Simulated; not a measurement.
Input

```yaml
crystal:
  lattice:
    - [2.8943239521, 0.0, 0.0]
    - [0.0, 2.8943239521, 0.0]
    - [0.0, 0.0, 2.8943239521]
  atoms:
    - { symbol: Hg, position: [0.0, 0.0, 0.0] }
hamiltonian:
  xc: lda
  pseudopotentials:
    kind: paw
    paw:
      Hg: "pseudopotentials/Hg.paw"
basis:
  ecutwfc: 420
  fft_grid_basis: typed
kpoints:
  mp_grid: { grid: [18, 18, 18], shift: [0, 0, 0] }
magnetization:
  spin_polarized: false
scf:
  occupations: { method: fermi_dirac, width: 0.1 }
output:
  stress: true
  write_density: true
  write_potential: true
  elf: true
  volumetric_format: npy
```

Output

```
Warning: the record states the generating functional pbe (its physics header spells it `PBE`), which answers neither for hamiltonian.xc's functional nor for the lda family's — results may be inconsistent (PPs are generated against a specific XC)
Engine: dft, aarch64-unknown-linux-gnu
Pseudopotentials: kind: paw
Pseudopotential: Hg, paw, valence charge 20, recommended cutoff 420 eV (normal) 
Functional definition: SPW92
  exchange = slater_x
  correlation = pw_c
Crystal: 1 atoms, lattice volume = 24.246 Å³
Basis set: ecut = 420 eV, 461 PW (Γ)
Bands: 14, of which v1, the nominal top of the filled ones, is band 10 counted from 1 (9 counted from 0)
Symmetry: 48 space group operations
Space group: Pm-3m (ITA 221), of the structure as read, at distance tolerance 2.9e-5 Å
k-points: 220 of 5832
Non-local potential: Hg, projectors of the file, l = 0: 3, l = 1: 2, l = 2: 2, l = 3: 1
PAW form: soft (Blöchl's): semilocal exchange-correlation on the pseudo side does not see the compensation charge
PAW frozen core: Hg, regenerated for the run's functional, and the local potential with it (the file was generated under x = pbe(κ = 0.804, μ = 0.2195149727645171), c = pbe(β = 0.06672455060314922))
PAW one-centre angular grid: Hg, 590 points (default); XC on 64 Gauss nodes
Initial density: superposition of atomic densities (neutral atoms: chi_scale 0, normalization atom), corrected by the library's trained network
Initial wavefunctions: pseudopotential atomic-orbital guess
Functional: x = slater, c = lda
SCF iter   1: F=—  HF=-13522.434127 eV  |F-HF|=—  |Δ(HF+E_count)|=         —  Δρ=4.57e-3  dr2=3.56e-3  ethr=1.77e-3  ⟨swp⟩=5.1  Hψ=15724  notcnv=0
SCF iter   2: F=—  HF=-13522.433675 eV  |F-HF|=—  |Δ(HF+E_count)|=   4.52e-4  Δρ=2.22e-3  dr2=6.89e-4  ethr=1.78e-5  ⟨swp⟩=2.3  Hψ=5885  notcnv=0
SCF iter   3: F=—  HF=-13522.433441 eV  |F-HF|=—  |Δ(HF+E_count)|=   2.34e-4  Δρ=2.80e-4  dr2=8.42e-6  ethr=3.45e-6  ⟨swp⟩=2.2  Hψ=4087  notcnv=0
SCF iter   4: F=—  HF=-13522.433436 eV  |F-HF|=—  |Δ(HF+E_count)|=   4.90e-6  Δρ=5.09e-5  dr2=5.72e-7  ethr=4.21e-8  ⟨swp⟩=2.1  Hψ=4449  notcnv=0
iter 5 did not close the SCF: its close was put off for the readings that it lacked (scf_convergence_deferred on its scf_iter line)
SCF iter   5: F=-13522.433436 eV  HF=-13522.433436 eV  |F-HF|=4.33e-9  |Δ(HF+E_count)|=   3.48e-8  Δρ=5.85e-6  dr2=6.96e-9  ethr=2.86e-9  ⟨swp⟩=2.0  Hψ=4399  notcnv=0
SCF iter   6: F=-13522.433436 eV  HF=-13522.433436 eV  |F-HF|=3.64e-11  |Δ(HF+E_count)|=   1.92e-9  Δρ=5.21e-7  dr2=6.62e-11  ethr=3.48e-11  ⟨swp⟩=4.7  Hψ=15649  notcnv=0
SCF 1 converged in 6 iterations: F = -13522.433436 eV  dr2 = 6.62e-11
SCF converged after 6 iterations
Free energy (F): -13522.433436 eV
Harris-Foulkes:  -13522.433436 eV  (|F-HF|=3.64e-11)
Internal energy: -13522.424241 eV  (E = F + TS)
E sigma→0 (E₀):  -13522.428838 eV
Entropy (-TS):   -0.009195 eV (-9.195 meV/atom)
Fermi energy:    14.013928 eV
--- Per-component energies (eV) ---
  E_band       = -407.989824
  E_kinetic    = 605.166832
  E_local      = -2638.003869  (includes V_loc(G=0)·N_el)
  E_nonlocal   = 79.803338
  E_hartree    = 1127.943234
  E_xc         = -219.508849
  E_vxc        = -262.707780  (∫ρ·V_xc dr)
  E_paw        = -9655.215640  (= ΣΔE_a)
  E_vpaw       = -448.136214  (= ΣTr[D̂ρ^β])
  E_aug_tail   = 0.000864  (compensation charges beyond the density's cutoff)
  E_ewald      = -2823.186243
  E_core_change = 0.576093  (= ΣΔE_core)
  E_smearing   = -0.009195  (= −TS)
  E_closure    = -0.000000  (closes the sum)
  Σ components = -13522.433436   (vs F -13522.433436, Δ=0.00e0)
--- Stress (GPa, compression-positive) ---
       -0.052937       0.000000       0.000000
        0.000000      -0.052937       0.000000
        0.000000       0.000000      -0.052937
  P = ⅓ Tr σ = -0.0529 GPa (-0.529 kbar)
--- Band table (eV; the first three rows and the last of 220) ---
  k-point 0: bands = ["-101.1646", "-49.4163", "-49.4163", "-49.4163", "4.8384", "5.5291", "5.5291", "8.1393", "8.1393", "8.1393", "24.3969", "24.3969", "24.3969", "28.4765"]
  k-point 1: bands = ["-101.1646", "-49.4186", "-49.4161", "-49.4161", "4.9013", "5.5357", "5.5722", "8.1117", "8.1117", "8.1415", "23.7243", "24.4908", "24.4908", "28.8171"]
  k-point 2: bands = ["-101.1643", "-49.4253", "-49.4156", "-49.4156", "5.0652", "5.5549", "5.7232", "8.0335", "8.0335", "8.1481", "22.3169", "24.7662", "24.7662", "29.1673"]
  k-point 219: bands = ["-101.1576", "-49.4797", "-49.4797", "-49.4797", "6.1426", "6.1426", "6.1426", "8.9215", "8.9215", "18.9655", "18.9655", "18.9655", "19.8920", "22.4460"]
```

The run behind this took 2.5 s of wall time on 2 threads (processor not recorded). The program was a development build.
